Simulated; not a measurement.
The elements of this relaxed trial crystal are hidden behind letters.

```
lattice vectors (Å)
  -1.4695    1.9631    4.6426
   1.4695   -1.9631    4.6426
   1.4695    1.9631   -4.6426
fractional positions
X 0.6543 0.6543 0.0000
X 0.3457 0.3457 0.0000
Z 0.5000 0.0000 0.5000
Z 0.1990 0.6990 0.5000
Z 0.8010 0.3010 0.5000
```

All numbers below come from an electronic-structure code, DFT PBE, scalar-relativistic, plane waves, PAW. Plane waves to 420 eV, a 12×12×12 mesh through Γ for the 5-atom cell and 0.02 eV Gaussian smearing; no spin polarisation.

* Space group: Immm (No. 71)
* Conventional cell: a = 2.939 Å, b = 3.926 Å, c = 9.285 Å
* Volume per atom: 10.71 Å³
* Density: 5.81 g/cm³
* Formation energy: −1.699 eV/atom
* Gap on the 12×12×12 mesh of the 5-atom cell: 2.08 eV

Energies are uncorrected and count from the elements' standard states at the same level.

Task: X is a p-block element of period 4 and Z is a p-block element of period 2. Which elements are they?

Result: X = Ga, Z = O, so the formula is Ga2O3. Density times volume gives a mean mass of 5.81 × 10.71/1.6605 = 37.5 u per atom, and this set has 37.5 u. Ga has 6 O at 2.00–2.05 Å; O on a site of symmetry mmm is surrounded by 4 Ga at 2.05 Å; O on a site of symmetry mm2 has 4 Ga at 2.00–2.01 Å. Other sets within the hints have nearly the same mass, so mass alone doesn't settle it; this one was computed.

Kohn–Sham gaps at this level usually fall short of measured ones. A later test with randomly moved atoms came back to the same energy, though modes that don't fit the test's cell weren't probed.

Wall time of the runs with 5 atoms in the input, where recorded: PBE single point, 4.3 s; PBE cell relaxation (2 runs), 60 s to 1.8 min each. They ran on one thread of Arm Neoverse V2. Launch command: `dft run input.yaml --threads 1 --pin off --max-ram 2560MiB --backend cpu --events-out ev --progress --plain --runs-dir out`. The times give a sense of scale, and aren't a controlled comparison. The hosts were shared, so the times are rough. The program was a development build.
